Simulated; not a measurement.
**WO3 (ReO3 type): a single-point run**

The task is a single-point run on WO3 (ReO3 type). The structure is shown as the input types it.

Program: an electronic-structure code. Level of theory: DFT PBE, scalar-relativistic, plane waves, PAW. These are calculated values, not measurements.

## (1) Starting point

The structure is cubic, space group Pm-3m (No. 221). The conventional cell has a = 3.826 Å, b = 3.826 Å, c = 3.826 Å, α = 90.00°, β = 90.00°, γ = 90.00°. Around W (site symmetry m-3m) lie 6 O at 1.91 Å. O (site symmetry 4/mmm) has 2 W at 1.91 Å in its first shell of neighbours.

Structure file:

```xyz
4
Lattice="3.8262 0.0000 0.0000 0.0000 3.8262 0.0000 0.0000 0.0000 3.8262" Properties=species:S:1:pos:R:3 pbc="T T T"
W     0.0000    0.0000    0.0000
O     1.9131    0.0000    0.0000
O     0.0000    0.0000    1.9131
O     0.0000    1.9131    0.0000
```

## (2) Input and run

Input file input.yaml:

```yaml
crystal:
  lattice:
    - [3.8261531403, 0.0, 0.0]
    - [0.0, 3.8261531403, 0.0]
    - [0.0, 0.0, 3.8261531403]
  atoms:
    - { symbol: W, position: [0.0, 0.0, 0.0] }
    - { symbol: O, position: [0.5, 0.0, 0.0] }
    - { symbol: O, position: [0.0, 0.0, 0.5] }
    - { symbol: O, position: [0.0, 0.5, 0.0] }
basis:
  ecutwfc: 420
  ecutrho_ratio: 4
kpoints:
  mp_grid: { grid: [8, 8, 8] }
hamiltonian:
  xc: pbe
scf:
  occupations: { method: fermi_dirac, width: 2.0 }
  max_iter: 60
output:
  forces: true
  stress: true
```

Launch:

```bash
$ dft run input.yaml --threads 2 --pin off --max-ram 2662MiB --backend cpu --events-out ev --progress --plain --runs-dir out
```

Standard output, shortened:

```text
Warning: RAYON_NUM_THREADS=2 ignored (pool sized by the plan → 2); use --threads N
band count auto-derived: 44 (N_el = 32.0; filled up to band 16; 20 by the electrons, moments and atoms)
[...]
Pseudopotentials: kind: paw
Pseudopotential: W, paw, valence charge 14, recommended cutoff 420 eV (normal), W.paw
Pseudopotential: O, paw, valence charge 6, recommended cutoff 420 eV (normal), O.paw
Functional definition: PBE
[...]
Crystal: 4 atoms, lattice volume = 56.013 Å³
Basis set: ecut = 420 eV, 1045 PW (Γ), exchange–correlation on 54×54×54 points (8 copies of the dense FFT grid, shifted against one another)
Bands: 44, of which v1, the nominal top of the filled ones, is band 16 counted from 1 (15 counted from 0)
Symmetry: 48 space group operations
Space group: Pm-3m (ITA 221), of the structure as read, at distance tolerance 3.8e-5 Å
k-points: 35 of 512
[...]
SCF iter   1: F=—  HF=-12097.449264 eV  |F-HF|=—  |Δ(HF+E_count)|=         —  Δρ=8.08e-2  dr2=4.97e0  ethr=1.77e-3  ⟨swp⟩=8.6  Hψ=7607  notcnv=0
[...]
SCF iter   7: F=-12096.419140 eV  HF=-12096.419140 eV  |F-HF|=4.77e-10  |Δ(HF+E_count)|=   3.09e-8  Δρ=5.40e-6  dr2=4.85e-9  ethr=3.13e-10  ⟨swp⟩=4.0  Hψ=3344  notcnv=0
[...]
SCF converged after 7 iterations
Free energy (F): -12096.419140 eV
[...]
E sigma→0 (E₀):  -12087.358699 eV
Entropy (-TS):   -18.120883 eV (-4530.221 meV/atom)
Fermi energy:    7.743983 eV
[...]
--- Forces (eV/Å), atoms counted from 1 ---
  atom   1  W     -0.00000000    -0.00000000     0.00000000
  atom   2  O     -0.00000000    -0.00000000    -0.00000000
  atom   3  O      0.00000000     0.00000000     0.00000000
  atom   4  O      0.00000000    -0.00000000    -0.00000000
[...]
--- Stress (GPa, compression-positive) ---
       32.970208       0.000000       0.000000
        0.000000      32.970208       0.000000
        0.000000       0.000000      32.970208
  P = ⅓ Tr σ = 32.9702 GPa (329.702 kbar)
```

Wall time 1.8 s (2 threads of Arm Neoverse V2, shared host); peak memory 0.34 GiB.

## (3) Can this be trusted?

This run ends as converged. It gives a pressure of 33 GPa, which is large; a structure far from rest gives such values too, whatever the setting.

The suspect setting: scf.occupations.method is fermi_dirac; scf.occupations.width is 2.0. A smearing this wide moves electrons out of filled levels into empty ones. A Fermi-Dirac width of 2 eV is an electron temperature of 23200 K.

Run again and compare: set scf.occupations.method to gaussian and scf.occupations.width to 0.05.

## (4) A check with that setting changed

Besides the cure, the input differs in scf.max_iter, output requests.

Changes to input.yaml since step 2:

```diff
@@ -18,4 +18,3 @@
 scf:
-  occupations: { method: fermi_dirac, width: 2.0 }
-  max_iter: 60
+  occupations: { method: gaussian, width: 0.05 }
 output:
@@ -23 +22,2 @@
   stress: true
+  eigenvalues: true
```

Launch:

```bash
$ dft run input.yaml --threads 2 --pin off --max-ram 2662MiB --backend cpu --events-out ev --progress --plain --runs-dir out
```

From the output:

```text
[...]
Basis set: ecut = 420 eV, 1045 PW (Γ), exchange–correlation on 54×54×54 points (8 copies of the dense FFT grid, shifted against one another)
[...]
k-points: 35 of 512
[...]
SCF iter   1: F=—  HF=-12088.265116 eV  |F-HF|=—  |Δ(HF+E_count)|=         —  Δρ=3.27e-3  dr2=1.19e-3  ethr=1.77e-3  ⟨swp⟩=5.9  Hψ=3466  notcnv=0
preconditioner: auto → Resta (q_TF=auto, 2.485 Å⁻¹)  ε∞=5.7  [insulator: Δε(μ)=0.638 eV  Ē_g=11.169 eV  σ=0.050 eV  W_gap=1.00  n_scr=18 (ndim 8)  ℏωp=24.3 eV  f_vac=0.201  D(μ)=0.00/eV (n_scr^D=0)  ε∞_Penn≈5.7]
SCF iter   2: F=—  HF=-12088.265237 eV  |F-HF|=—  |Δ(HF+E_count)|=   1.21e-4  Δρ=1.67e-3  dr2=3.10e-4  ethr=3.72e-6  ⟨swp⟩=2.0  Hψ=1565  notcnv=0
[...]
SCF iter   5: F=—  HF=-12088.264122 eV  |F-HF|=—  |Δ(HF+E_count)|=   1.05e-3  Δρ=3.67e-5  dr2=4.33e-7  ethr=4.83e-9  ⟨swp⟩=2.9  Hψ=1311  notcnv=0
SCF iter   6: F=-12088.264123 eV  HF=-12088.264123 eV  |F-HF|=2.35e-8  |Δ(HF+E_count)|=   2.83e-7  Δρ=1.10e-5  dr2=6.02e-8  ethr=3.13e-10  ⟨swp⟩=3.2  Hψ=2965  notcnv=0
[...]
SCF converged after 6 iterations
Free energy (F): -12088.264123 eV
[...]
E sigma→0 (E₀):  -12088.264123 eV
Fermi energy:    6.185567 eV
[...]
  P = ⅓ Tr σ = -0.0003 GPa (-0.003 kbar)
[...]
```

Run time: 1.1 s. Hardware: 2 threads of Arm Neoverse V2, shared host; peak memory 0.32 GiB.

```
       run     ending          energy change  pressure (GPa)  gap (eV)  force (eV/Å)  cycles   time
 first try  converged  +226.4 meV/atom (σ→0)            33.0      2.27          0.00       7  1.8 s
second try  converged                      0             0.0      0.63          0.00       6  1.1 s
```

## (5) What came out

```
                           quantity                    value
                          first try  converged, 7 SCF cycles
                 fault in the input    smearing far too wide
                         second try  converged, 6 SCF cycles
energy (zero set by the potentials)           -12088.2641 eV
                           pressure                 0.00 GPa
                    gap on the mesh                  0.63 eV
                      largest force               0.000 eV/Å
```

In words: Both runs converge, but the first lies +226.4 meV/atom from the second (σ→0 energies, a poor extrapolation at such a width); in the second, the pressure goes from 33.0 to 0.0 GPa, the gap on the mesh goes from 2.27 to 0.63 eV. The second, on usual settings, is the one to trust of the two, though its own convergence isn't tested here. The gap of the reference lacks spin-orbit coupling, though the cell holds W.

These are semilocal Kohn-Sham gaps, which aren't the measured quantity. Such gaps usually fall short of the measured ones.
